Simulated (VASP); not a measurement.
# GW on GaAs, part 2 of 5

Aim: the quasiparticle gap of GaAs, and what it costs to get it. The cell is of the zinc-blende type, one of the forms listed for this formula. The start is a cell from a database of measured crystal structures.

VASP 6.6.1, plane waves and PAW; the level of theory is named at each step.

So far, gap on the k-mesh (eV): step 2 (empty bands, functional r2SCAN) 0.987.

### 3. G0W0, functional r2SCAN, start r2SCAN

This step: G0W0 on r2SCAN; plane waves and PAW (As_GW, Ga_d_GW) (VASP 6.6.1).

G0W0 keeps orbitals and screening fixed and shifts each of the lowest NBANDSGW levels once.

INCAR

```
SYSTEM = GaAs
PREC = Accurate
ENCUT = 430
ISMEAR = 0
SIGMA = 0.01
LREAL = .FALSE.
METAGGA = R2SCAN
LASPH = .TRUE.
NBANDS = 136
ALGO = EVGW0
NELMGW = 1
ENCUTGW = 120
NOMEGA = 64
PRECFOCK = Fast
NBANDSGW = 24
LWAVE = .FALSE.
LCHARG = .FALSE.
```

POSCAR

```
GaAs
1.0
    0.0000000000      2.8268500000      2.8268500000
    2.8268500000      0.0000000000      2.8268500000
    2.8268500000      2.8268500000      0.0000000000
As Ga
1 1
Direct
    0.7500000000      0.7500000000      0.7500000000
    0.0000000000      0.0000000000      0.0000000000
```

KPOINTS

```
Automatic mesh
0
Gamma
6 6 6
0 0 0
```

Potentials, in the order of the species: As_GW and Ga_d_GW (PBE family, release 64).

Command:

```bash
$ mpirun -np 8 vasp_std
```

Output:

```text
[banner, memory and clock lines left out]
running    8 mpi-ranks, on    1 nodes
 distrk:  each k-point on    8 cores,    1 groups
 distr:  one band on    1 cores,    8 groups

 POSCAR found type information on POSCAR AsGa
 POSCAR found :  2 types and       2 ions
 [... a notice as in an earlier step ...]

 [... a notice as in an earlier step ...]

|                                                                             |
|           W    W    AA    RRRRR   N    N  II  N    N   GGGG   !!!           |
|           W    W   A  A   R    R  NN   N  II  NN   N  G    G  !!!           |
|           W    W  A    A  R    R  N N  N  II  N N  N  G       !!!           |
|           W WW W  AAAAAA  RRRRR   N  N N  II  N  N N  G  GGG   !            |
|           WW  WW  A    A  R   R   N   NN  II  N   NN  G    G                |
|           W    W  A    A  R    R  N    N  II  N    N   GGGG   !!!           |
|                                                                             |
|     The default for ENCUTGWSOFT is different in this version of VASP.       |
|     please manually set ENCUTGWSOFT =120 in the INCAR file.                 |
|                                                                             |

 LDA part: xc-table for (None), standard interpolation
 found WAVECAR, reading the header
 POSCAR, INCAR and KPOINTS ok, starting setup
 FFT: planning ... GRIDC
 FFT: planning ... GRID_SOFT
 FFT: planning ... GRID
 reading WAVECAR
 the WAVECAR file was read successfully
 initial charge from wavefunction
 available memory per node:     86.03 GB, setting MAXMEM to     88098

 The Fermi energy was updated, please check that it is located mid-gap
 values below the HOMO (VB) or above the LUMO (CB) will cause erroneous energies
 E-fermi :   4.0979

 calculate exact exchange contribution
 the WAVEDER file was read successfully
energies w=
    0.000    0.000    0.436    0.000    0.871    0.000    1.303    0.000
    1.733    0.000    2.160    0.000    2.581    0.000    2.999    0.000
    3.410    0.000    3.817    0.000    4.218    0.000    4.613    0.000
    5.002    0.000    5.387    0.000    5.767    0.000    6.142    0.000
    6.513    0.000    6.881    0.000    7.246    0.000    7.610    0.000
    7.971    0.000    8.333    0.000    8.694    0.000    9.057    0.000
    9.421    0.000    9.788    0.000   10.160    0.000   10.536    0.000
   10.918    0.000   11.308    0.000   11.707    0.000   12.115    0.000
   12.536    0.000   12.970    0.000   13.420    0.000   13.887    0.000
   14.375    0.000   14.886    0.000   15.424    0.000   15.992    0.000
   16.594    0.000   17.236    0.000   17.924    0.000   18.664    0.000
   19.465    0.000   20.336    0.000   21.290    0.000   22.342    0.000
   23.509    0.000   24.815    0.000   26.288    0.000   27.964    0.000
   29.893    0.000   32.137    0.000   34.782    0.000   37.950    0.000
   41.812    0.000   46.623    0.000   52.779    0.000   60.929    0.000
   72.214    0.000   88.844    0.000  115.739    0.000  166.505    0.000
 responsefunction array rank=     144
 LDA part: xc-table for (None), standard interpolation

 min. memory requirement per mpi rank    237.0 MB, per node   1895.7 MB

 allocating   8 responsefunctions rank=   144
 shmem allocating  64 responsefunctions rank=   144
 response function shared by NCSHMEM nodes    1
 Doing            8  frequencies on each core in blocks of           64
NQ=   1    0.0000    0.0000    0.0000,
|.........|.........|.........|.........|.........|.........|.........|.........
 performed        598000 updates of chi_q(r,r)
 total number of BLAS operations         89.82 Gflops
NQ=   2    0.1667    0.0000    0.0000,
|.........|.........|.........|.........|.........|.........|.........|.........
 performed       1640000 updates of chi_q(r,r)
 total number of BLAS operations        262.70 Gflops
NQ=   3    0.3333    0.0000    0.0000,
|.........|.........|.........|.........|.........|.........|.........|.........
 performed       2682000 updates of chi_q(r,r)
 total number of BLAS operations        435.58 Gflops
NQ=   4    0.5000    0.0000    0.0000,
|.........|.........|.........|.........|.........|.........|.........|.........
 performed       3567000 updates of chi_q(r,r)
 total number of BLAS operations        570.48 Gflops
NQ=   5    0.1667    0.1667    0.0000,
|.........|.........|.........|.........|.........|.........|.........|.........
 performed       4609000 updates of chi_q(r,r)
 total number of BLAS operations        736.23 Gflops
NQ=   6    0.3333    0.1667    0.0000,
|.........|.........|.........|.........|.........|.........|.........|.........
 performed       6212000 updates of chi_q(r,r)
 total number of BLAS operations        980.53 Gflops
NQ=   7    0.5000    0.1667    0.0000,
|.........|.........|.........|.........|.........|.........|.........|.........
 performed       7815000 updates of chi_q(r,r)
 total number of BLAS operations       1210.87 Gflops
NQ=   8   -0.3333    0.1667    0.0000,
|.........|.........|.........|.........|.........|.........|.........|.........
 performed       9418000 updates of chi_q(r,r)
 total number of BLAS operations       1441.22 Gflops
NQ=   9   -0.1667    0.1667    0.0000,
|.........|.........|.........|.........|.........|.........|.........|.........
 performed      10812000 updates of chi_q(r,r)
 total number of BLAS operations       1650.63 Gflops
NQ=  10    0.3333    0.3333    0.0000,
|.........|.........|.........|.........|.........|.........|.........|.........
 performed      11854000 updates of chi_q(r,r)
 total number of BLAS operations       1789.36 Gflops
NQ=  11    0.5000    0.3333    0.0000,
|.........|.........|.........|.........|.........|.........|.........|.........
 performed      13457000 updates of chi_q(r,r)
 total number of BLAS operations       2016.28 Gflops
NQ=  12   -0.3333    0.3333    0.0000,
|.........|.........|.........|.........|.........|.........|.........|.........
 performed      14851000 updates of chi_q(r,r)
 total number of BLAS operations       2222.64 Gflops
NQ=  13    0.5000    0.5000    0.0000,
|.........|.........|.........|.........|.........|.........|.........|.........
 performed      15645000 updates of chi_q(r,r)
 total number of BLAS operations       2323.50 Gflops
NQ=  14    0.5000    0.3333    0.1667,
|.........|.........|.........|.........|.........|.........|.........|.........
 performed      17444000 updates of chi_q(r,r)
 total number of BLAS operations       2566.77 Gflops
NQ=  15   -0.3333    0.3333    0.1667,
|.........|.........|.........|.........|.........|.........|.........|.........
 performed      19138000 updates of chi_q(r,r)
 total number of BLAS operations       2803.03 Gflops
NQ=  16   -0.3333    0.5000    0.1667,
|.........|.........|.........|.........|.........|.........|.........|.........
 performed      20539000 updates of chi_q(r,r)
 total number of BLAS operations       3010.36 Gflops
 resolving degeneracies of screened two electron integrals

 calculate QP shifts <psi_nk| G(iteration)W_0 |psi_nk>: iteration 1
 entering main loop
```

The job ended after 9.9 min (8 MPI ranks of AMD EPYC 7R43, shared host; peak memory 1.9 GiB).

From OUTCAR (step 3):

```text
The static configuration has the point symmetry T_d .

 Found     16 irreducible k-points:

   k-points           NKPTS =     16   k-points in BZ     NKDIM =    216   number of bands    NBANDS=    136

   NELECT =      18.0000    total number of electrons

 E-fermi :   4.0979

 QP shifts <psi_nk| G(iteration)W_0 |psi_nk>: iteration 1
 for sc-GW calculations column KS-energies equals QP-energies in previous step
 and V_xc(KS)=  KS-energies - (<T + V_ion + V_H > + <T+V_H+V_ion>^1  + <V_x>^1)
 k-point   1 :       0.0000    0.0000    0.0000
  band No.  KS-energies  QP-energies   sigma(KS)   V_xc(KS)     V^pw_x(r,r')   Z            occupation Imag(sigma)
    ...
      6      -9.6029      -9.4930     -11.7309     -11.9041     -18.1167       0.6346       2.0000       0.8863
      7       3.6044       3.3758     -12.4671     -12.1713     -13.5080       0.7726       2.0000       0.0405
      8       3.6044       3.3758     -12.4671     -12.1713     -13.5080       0.7726       2.0000       0.0405
      9       3.6044       3.3758     -12.4671     -12.1713     -13.5080       0.7726       2.0000       0.0405
     10       4.5914       5.0026     -10.7210     -11.2468      -7.2661       0.7821       0.0000      -0.0474
     11       7.6428       7.7595      -9.7834      -9.9353      -5.6303       0.7678       0.0000      -0.0685
     12       7.6428       7.7595      -9.7834      -9.9353      -5.6303       0.7678       0.0000      -0.0685
     13       7.6428       7.7595      -9.7834      -9.9353      -5.6303       0.7678       0.0000      -0.0685
    ...

 k-point   2 :       0.1667    0.0000    0.0000
  band No.  KS-energies  QP-energies   sigma(KS)   V_xc(KS)     V^pw_x(r,r')   Z            occupation Imag(sigma)
    ...
      6      -9.2654      -9.1890     -11.9864     -12.1043     -18.2846       0.6480       2.0000       0.8663
      7       0.9074       0.6984     -11.9181     -11.6387     -13.5653       0.7479       2.0000       0.0634
      8       3.2121       2.9685     -12.2854     -11.9694     -13.3987       0.7708       2.0000       0.0418
      9       3.2121       2.9685     -12.2854     -11.9694     -13.3987       0.7708       2.0000       0.0418
     10       5.6119       5.9189     -10.3529     -10.7482      -6.7435       0.7767       0.0000      -0.0516
     11       8.2116       8.3303      -9.9134     -10.0690      -5.6159       0.7625       0.0000      -0.0762
     12       8.2116       8.3303      -9.9134     -10.0690      -5.6159       0.7625       0.0000      -0.0762
     13       8.6985       8.7987     -10.0848     -10.2167      -5.7685       0.7594       0.0000      -0.0848
    ...

 k-point   3 :       0.3333    0.0000    0.0000
  band No.  KS-energies  QP-energies   sigma(KS)   V_xc(KS)     V^pw_x(r,r')   Z            occupation Imag(sigma)
    ...
      6      -8.3980      -8.3655     -12.4630     -12.5113     -18.4989       0.6722       2.0000       0.8049
      7      -1.8895      -2.1135     -11.5409     -11.2275     -14.5272       0.7146       2.0000       0.1804
      8       2.6432       2.3788     -12.1353     -11.7904     -13.4339       0.7663       2.0000       0.0458
      9       2.6432       2.3788     -12.1353     -11.7904     -13.4339       0.7663       2.0000       0.0458
     10       5.1820       5.4309     -10.0220     -10.3405      -6.4479       0.7811       0.0000      -0.0520
     11       8.6509       8.7283      -9.6780      -9.7797      -5.2647       0.7608       0.0000      -0.0854
     12       8.6509       8.7283      -9.6780      -9.7797      -5.2647       0.7608       0.0000      -0.0854
     13      11.3866      11.3413      -9.5459      -9.4851      -4.3783       0.7451       0.0000      -0.2025
    ...

[... 7 parts as in an earlier step ...]

[... 5 further parts left out ...]
```

This step gave:

* quasiparticle gap on the mesh: 1.627 eV
* smallest direct quasiparticle gap on the mesh: 1.627 eV
* gap of the starting orbitals on the mesh: 0.9870 eV

GW takes the gap from 0.987 to 1.627 eV. Spin-orbit coupling is left out. The value holds for 136 bands, ENCUTGW = 120 eV and this mesh, and isn't shown to be converged in them.

### 4. Orbitals for another starting point

This step: PBE; plane waves and PAW (As_GW, Ga_d_GW) (VASP 6.6.1).

A hybrid converges faster from good orbitals, so a cheap PBE run writes WAVECAR first.

INCAR

```
SYSTEM = GaAs
PREC = Accurate
ENCUT = 430
EDIFF = 1E-05
NELM = 100
ISMEAR = 0
SIGMA = 0.01
LREAL = .FALSE.
ALGO = Normal
GGA = PE
NBANDS = 15
LORBIT = 11
LWAVE = .TRUE.
LCHARG = .FALSE.
KPAR = 8
```

POSCAR is that of step 3.

KPOINTS is that of step 3.

Command:

```bash
$ mpirun -np 8 vasp_std
```

Output:

```text
[banner, memory and clock lines left out]
running    8 mpi-ranks, on    1 nodes
 distrk:  each k-point on    1 cores,    8 groups
 distr:  one band on    1 cores,    1 groups

 POSCAR found type information on POSCAR AsGa
 POSCAR found :  2 types and       2 ions
 [... a notice as in an earlier step ...]

 LDA part: xc-table for (Slater+PW92), standard interpolation
 POSCAR, INCAR and KPOINTS ok, starting setup
 FFT: planning ... GRIDC
 FFT: planning ... GRID_SOFT
 FFT: planning ... GRID
 WAVECAR not read
 entering main loop
       N       E                     dE             d eps       ncg     rms          rms(c)
DAV:   1     0.114732714849E+03    0.11473E+03   -0.93519E+03   512   0.132E+03
DAV:   2    -0.214886507425E+01   -0.11688E+03   -0.11362E+03   536   0.298E+02
DAV:   3    -0.818407831453E+01   -0.60352E+01   -0.59902E+01   620   0.656E+01
DAV:   4    -0.838803304947E+01   -0.20395E+00   -0.20389E+00   678   0.138E+01
DAV:   5    -0.839002541383E+01   -0.19924E-02   -0.19923E-02   642   0.103E+00    0.415E+00
DAV:   6    -0.823677783985E+01    0.15325E+00   -0.27011E-01   769   0.113E+01    0.240E+00
DAV:   7    -0.821429607164E+01    0.22482E-01   -0.67554E-02   630   0.220E+00    0.773E-01
DAV:   8    -0.821532540263E+01   -0.10293E-02   -0.64406E-03   559   0.527E-01    0.118E-01
DAV:   9    -0.821566377605E+01   -0.33837E-03   -0.94976E-04   607   0.282E-01    0.452E-02
DAV:  10    -0.821579936161E+01   -0.13559E-03   -0.16137E-04   564   0.113E-01    0.839E-03
DAV:  11    -0.821581406721E+01   -0.14706E-04   -0.22260E-05   620   0.534E-02    0.313E-03
DAV:  12    -0.821581423196E+01   -0.16475E-06   -0.91001E-07   394   0.954E-03
   1 F= -.82158142E+01 E0= -.82158142E+01  d E =-.118542E-16
 writing wavefunctions
```

Run time: 7.4 s. Hardware: 8 MPI ranks; peak memory 0.97 GiB.

From OUTCAR (step 4):

```text
The static configuration has the point symmetry T_d .

 Found     16 irreducible k-points:

   k-points           NKPTS =     16   k-points in BZ     NKDIM =     16   number of bands    NBANDS=     15

   NELECT =      18.0000    total number of electrons

 E-fermi :   3.9106

 k-point     1 :       0.0000    0.0000    0.0000
  band No.  band energies     occupation
    ...
      5     -10.8820      2.00000
      6      -8.8726      2.00000
      7       3.8562      2.00000
      8       3.8562      2.00000
      9       3.8562      2.00000
     10       4.3623      0.00000
     11       7.5757      0.00000
     12       7.5757      0.00000
     13       7.5757      0.00000
     14      11.4428      0.00000
    ...

 k-point     2 :       0.1667    0.0000    0.0000
  band No.  band energies     occupation
    ...
      5     -10.8822      2.00000
      6      -8.5522      2.00000
      7       1.1406      2.00000
      8       3.4747      2.00000
      9       3.4747      2.00000
     10       5.4793      0.00000
     11       8.1227      0.00000
     12       8.1227      0.00000
     13       8.5306      0.00000
     14      12.7926      0.00000
    ...

  Total        0.9411087      0.9411087      0.9411087      0.0000000      0.0000000      0.0000000
  in kB       33.3742941     33.3742941     33.3742941      0.0000000      0.0000000      0.0000000
  external PRESSURE =      33.3742941 kB  Pullay stress =       0.0000000 kB

 POSITION                                       TOTAL-FORCE (eV/Angst)
 -----------------------------------------------------------------------------------
      4.24027      4.24027      4.24027         0.000000     -0.000000      0.000000
      0.00000      0.00000      0.00000        -0.000000      0.000000     -0.000000
 -----------------------------------------------------------------------------------
    total drift:                               -0.000015     -0.000015     -0.000015

  FREE ENERGIE OF THE ION-ELECTRON SYSTEM (eV)
  ---------------------------------------------------
  free  energy   TOTEN  =        -8.2158142320 eV

  energy  without entropy=       -8.2158142320  energy(sigma->0) =       -8.21581423

 total charge
# of ion       s       p       d       tot
------------------------------------------
    1        1.191   1.577   0.031   2.799
    2        0.873   0.803   9.948  11.624
--------------------------------------------------
tot          2.064   2.380   9.979  14.423

[... 7 parts as in an earlier step ...]

[... 5 further parts left out ...]
```

This step gave:

- free energy (TOTEN): -8.216 eV
- Fermi energy: 3.911 eV
- pressure: 3.337 GPa
- gap on the k-mesh: 0.5061 eV
- least direct gap on the k-mesh: 0.5061 eV

The run ends at a pressure of 3.34 GPa.

### 5. Another starting point, functional HSE with 0.08 exact exchange

This step: HSE with 0.08 exact exchange; plane waves and PAW (As_GW, Ga_d_GW) (VASP 6.6.1).

To see how much the result owes to its start, the ground state is made again with HSE with 0.08 exact exchange. A small SIGMA keeps every occupation at zero or full.

INCAR

```
SYSTEM = GaAs
PREC = Accurate
ENCUT = 430
EDIFF = 1E-08
NELM = 100
ISMEAR = 0
SIGMA = 0.01
LREAL = .FALSE.
ALGO = Normal
LHFCALC = .TRUE.
AEXX = 0.08
GGA = PE
LASPH = .TRUE.
NBANDS = 15
PRECFOCK = Fast
LORBIT = 11
LWAVE = .TRUE.
LCHARG = .FALSE.
KPAR = 8
HFSCREEN = 0.2
```

POSCAR is that of step 4.

KPOINTS is that of step 4.

The run starts from files that an earlier step left in the folder.

Command:

```bash
$ mpirun -np 8 vasp_std
```

Output:

```text
[banner, memory and clock lines left out]
running    8 mpi-ranks, on    1 nodes
 distrk:  each k-point on    1 cores,    8 groups
 distr:  one band on    1 cores,    1 groups

 POSCAR found type information on POSCAR AsGa
 POSCAR found :  2 types and       2 ions
 [... a notice as in an earlier step ...]

 LDA part: xc-table for (Slater+PW92), standard interpolation
 found WAVECAR, reading the header
 POSCAR, INCAR and KPOINTS ok, starting setup
 FFT: planning ... GRIDC
 FFT: planning ... GRID_SOFT
 FFT: planning ... GRID
 reading WAVECAR
 the WAVECAR file was read successfully
 initial charge from wavefunction
 entering main loop
       N       E                     dE             d eps       ncg     rms          rms(c)
DAV:   1    -0.871824027805E+01   -0.87182E+01   -0.66454E-02   748   0.581E+00    0.237E-01
DAV:   2    -0.871649233394E+01    0.17479E-02   -0.10023E-02   764   0.238E+00    0.951E-02
DAV:   3    -0.871644183113E+01    0.50503E-04   -0.27337E-04   721   0.274E-01    0.490E-02
DAV:   4    -0.871642259023E+01    0.19241E-04   -0.23666E-05   704   0.457E-02    0.284E-02
DAV:   5    -0.871641783459E+01    0.47556E-05   -0.42811E-06   689   0.223E-02    0.169E-02
DAV:   6    -0.871641630798E+01    0.15266E-05   -0.65288E-07   753   0.103E-02    0.102E-02
DAV:   7    -0.871641581630E+01    0.49168E-06   -0.19191E-07   761   0.493E-03    0.619E-03
DAV:   8    -0.871641568507E+01    0.13124E-06   -0.73018E-08   797   0.279E-03    0.376E-03
DAV:   9    -0.871641566882E+01    0.16242E-07   -0.26325E-08   675   0.165E-03    0.229E-03
DAV:  10    -0.871641568004E+01   -0.11221E-07   -0.75481E-09   422   0.104E-03    0.140E-03
DAV:  11    -0.871641569058E+01   -0.10539E-07   -0.92215E-09   394   0.729E-04    0.846E-04
DAV:  12    -0.871641569960E+01   -0.90145E-08   -0.25757E-09   345   0.580E-04
   1 F= -.87164157E+01 E0= -.87164157E+01  d E =-.240415E-29
 writing wavefunctions
```

Run time: 6.6 min. Hardware: 8 MPI ranks; peak memory 1.8 GiB; 42 min of CPU time.

Parts of OUTCAR (step 5):

```text
   k-points           NKPTS =     16   k-points in BZ     NKDIM =    216   number of bands    NBANDS=     15

   NELECT =      18.0000    total number of electrons

  exchange ACFDT corr.  =         0.00000000  see jH, gK, PRB 81, 115126

 E-fermi :   3.7996

 k-point     1 :       0.0000    0.0000    0.0000
  band No.  band energies     occupation
    ...
      5     -11.8328      2.00000
      6      -9.4049      2.00000
      7       3.7230      2.00000
      8       3.7230      2.00000
      9       3.7230      2.00000
     10       4.4996      0.00000
     11       7.7042      0.00000
     12       7.7042      0.00000
     13       7.7042      0.00000
     14      11.6230      0.00000
    ...

 POSITION                                       TOTAL-FORCE (eV/Angst)
 -----------------------------------------------------------------------------------
      4.24027      4.24027      4.24027         0.000000      0.000000      0.000000
      0.00000      0.00000      0.00000        -0.000000     -0.000000     -0.000000
 -----------------------------------------------------------------------------------
    total drift:                               -0.000027     -0.000023     -0.000024

  FREE ENERGIE OF THE ION-ELECTRON SYSTEM (eV)
  ---------------------------------------------------
  free  energy   TOTEN  =        -8.7164156996 eV

  energy  without entropy=       -8.7164156996  energy(sigma->0) =       -8.71641570

[... 7 parts as in an earlier step ...]

[... 9 further parts left out ...]
```

This step gave:

| Item | Value |
| --- | --- |
| free energy (TOTEN) | -8.716 eV |
| Fermi energy | 3.800 eV |
| gap on the k-mesh | 0.7766 eV |
| least direct gap on the k-mesh | 0.7766 eV |

[end of part 2 of 5]

[Lines on the potential files, build, host, timing and source positions are cut from VASP's logs without a mark.]

[Logs are printed without paths, hosts, clocks, repeated set-up lines and the standing remarks that a program may print on its own settings, such as how far it seeks lower states.]

[Hosts, paths, dates, database ids (printed as entryN), source tags and the programs' standing remarks are cut or masked in the printed files.]

[Pressures printed for these runs are not shown converged in the cutoff: they can be off by several GPa and have the wrong sign.]

[In band tables of VASP the shares of atoms and orbitals are scaled to a sum of 1 inside the atoms' spheres.]
